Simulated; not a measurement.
Theory: DFT PBE, scalar-relativistic, plane waves, PAW. Settings: cutoff 420 eV, Γ-centred meshes spaced at most about 0.3 Å⁻¹, and about 0.25 Å⁻¹ or finer for metals (2π included), Gaussian smearing. Spin is collinear in cells that carry moments; the others ran without spin or lost their moments.

Each guess is relaxed in cell and atoms at zero pressure, on a coarse mesh first where it starts far from rest and then on a converged one. The steps can't lower the symmetry of the start, but it can rise. Energies are static (0 K, no zero-point motion).

Two unrelaxed guesses for ZrHF₃:

Guess 1.

```xyz
5
Lattice="3.6694 0.0000 0.0000 0.0000 3.6694 0.0000 0.0000 0.0000 3.6694" Properties=species:S:1:pos:R:3 pbc="T T T"
Zr    1.8347    1.8347    1.8347
H     0.0000    0.0000    0.0000
F     1.8347    1.8347    0.0000
F     0.0000    1.8347    1.8347
F     1.8347    0.0000    1.8347
```

Guess 2.

```xyz
5
Lattice="3.5635 0.0000 0.0000 0.0000 3.5635 0.0000 0.0000 0.0000 4.3796" Properties=species:S:1:pos:R:3 pbc="T T T"
Zr    0.0000    0.0000    0.0000
H     1.7818    1.7818    2.4999
F     1.7818    0.0000    3.8567
F     0.0000    1.7818    3.8567
F     0.0000    0.0000    1.5679
```

**Question.** Where do they end, and which end is lower?

**Answer.** Guess 2 ends lower, by 230 meV/atom. Guess 1: Pm-3m at 9.9 Å³/atom → Pm-3m (cubic perovskite type) at 14.3 Å³/atom; Guess 2: P4mm at 11.1 Å³/atom → P4mm at 14.3 Å³/atom. Counting F or H atoms around Zr (for each partner element, those within 1.25 times its shortest distance or 1.15 times the sum of covalent radii, where it is the nearest in units of that sum or under 1.3; a plus sign parts groups by distance over the sum of covalent radii), the end of guess 1 has Zr 6 and the end of guess 2 has Zr 5+4. End of guess 1. Conventional cell: a = 4.148 Å. Around Zr lie 6 F at 2.07 Å; around H lie 12 F at 2.93 Å (long against the sum of covalent radii); F is surrounded by 2 Zr at 2.07 Å, 4 H at 2.93 Å and 8 F at 2.93 Å. End of guess 2. Conventional cell: a = 3.563 Å, c = 5.622 Å. Around Zr lie 1 F at 1.89 Å, 4 F at 2.08 Å and 4 H at 2.61 Å; around H lie 4 F at 2.50 Å, 4 Zr at 2.61 Å and 4 F at 2.80 Å; around F on a site of symmetry 2mm lie 2 Zr at 2.08 Å, 2 H at 2.50 Å and 4 F at 2.52 Å; 1 more site not described.

Ends held by symmetry can be saddle points. Neither end is the lowest form computed: that has space group R3m (No. 160) and lies 200 meV/atom below the better end. Weakly bound directions are ill-defined at this level, which has no dispersion term (P4mm), and this can change margins and order among such cells. With hydrogen, zero-point motion can shift such differences by 10 meV/atom or more. Another magnetic order may lie lower. Some types were kept out of the candidates beforehand, so the set may lack a known form.
